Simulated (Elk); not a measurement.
## A metal with nuclear charge 22.00 (Ti)

Elk 11.2.3 (with local patches), all-electron APW+lo, PBE, scalar-relativistic bands, R·Kmax = 7.5, lmax = 8, energies extrapolated to zero smearing, Fermi–Dirac smearing of 0.054 eV, spheres of 2.54 bohr, meshes bcc 17×17×17, fcc 16×16×16, hcp 15×15×8; all structures at 17.40 Å³/atom, hcp at c/a = 1.62. For eight real non-magnetic metals such differences agreed with a second LAPW code within 2 meV/atom on the same meshes, but the meshes themselves leave up to 10 meV/atom. N(EF) comes from the interpolated density of states. The volume was set, not relaxed.

(1) Which structure is lowest at this volume?

## Answers

(1) hcp, 57 meV/atom below fcc:

```
structure  E − E(bcc, no spin) (meV/atom)  N(EF), interpolated DOS (states/eV/atom)
      bcc                             0.0                                      2.40
      fcc                           -53.3                                      1.76
      hcp                          -110.5                                      1.21
```

Timing: 3 timed runs behind this needed 12 to 27 s of wall time each, on one thread of Arm Neoverse V1. Launch command: `OMP_NUM_THREADS=1 elk`. The hosts were shared with other jobs.
